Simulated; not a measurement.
# WC-type EuN

The computed numbers are results of r²SCAN, scalar-relativistic (collinear spin) in a plane-wave PAW code at 500 eV, Γ-centred 12×12×12 mesh, 0.05 eV Gaussian smearing; PAW files: the program's generated set soft_2.

```
CELL_PARAMETERS angstrom
3.43760 0.00000 0.00000
-1.71880 2.97705 0.00000
0.00000 0.00000 3.13256
ATOMIC_POSITIONS crystal
Eu 0.00000 0.00000 0.00000
N 0.66667 0.33333 0.50000
```

This is a trial structure; measured cells of the compound in the Crystallography Open Database are in space group Fm-3m (rock salt).

Magnetic state: ferromagnetic, site spin moments Eu 6.32; N -0.54 μB.

Question: Which orbitals carry the states at the Fermi level, and how many states are there?

Answer: Within 0.1 eV of it: Eu 4f 57 %, N 2p 31 %, Eu 5d 10 % (shares among the projected shells; no valence p shell of Eu is among them). The density of states at the Fermi level is about 3 states/eV per cell, averaged over 0.3 eV.

Density of states (tetrahedra, averaged over 0.3 eV; states/eV per cell of 2 atoms; energy in eV from the Fermi level):

| E (eV) | DOS |
| --- | --- |
| -4.00 | 0.0 |
| -3.70 | 0.1 |
| -3.40 | 0.4 |
| -3.10 | 1.7 |
| -2.80 | 2.7 |
| -2.50 | 1.8 |
| -2.20 | 1.7 |
| -1.90 | 1.8 |
| -1.60 | 3.4 |
| -1.30 | 4.9 |
| -1.00 | 1.4 |
| -0.70 | 11.1 |
| -0.40 | 6.6 |
| -0.10 | 3.1 |
| 0.20 | 2.2 |
| 0.50 | 0.5 |
| 0.80 | 0.1 |
| 1.10 | 0.0 |
| 1.40 | 0.2 |
| 1.70 | 0.2 |
| 2.00 | 0.3 |
| 2.30 | 0.5 |
| 2.60 | 0.7 |
| 2.90 | 1.3 |
| 3.20 | 1.0 |
| 3.50 | 1.3 |
| 3.80 | 0.7 |
| 4.10 | 0.5 |
| 4.40 | 0.7 |
| 4.70 | 0.8 |
| 5.00 | 2.5 |

Formal charges Eu³⁺, N³⁻ leave Eu³⁺ with an open 4f⁶ shell. Nothing in this functional splits the part-filled shell enough, so f states lie at the Fermi level.

Without a U the 4f levels of Eu lie too near the Fermi level, so their share of the states there, and what hangs on it, is overstated. Spin–orbit coupling, which matters for such heavy elements, is left out. The run wasn't fully tested for a lower electronic state. Site moments are of spin, integrated over atomic spheres. For an f⁶ shell, the formal count of Eu here, Hund's rules give L = S = 3 and J = 0, a non-magnetic ion. Spin-polarised DFT, with or without U, favours a large spin moment instead, a known failure, so moments and magnetic energies here aren't predictions. The moments were started parallel, and the real magnetic order may be another.

Time and hardware: the r2SCAN single point behind this (2 atoms in its input) took 2.9 min of wall time on 2 threads of Arm Neoverse V2, with a peak memory of 1.8 GiB. The command was `dft run input.yaml --threads 2 --pin off --max-ram 2662MiB --backend cpu --events-out ev --progress --plain --runs-dir out`. The host was shared with other jobs. The program was a development build.
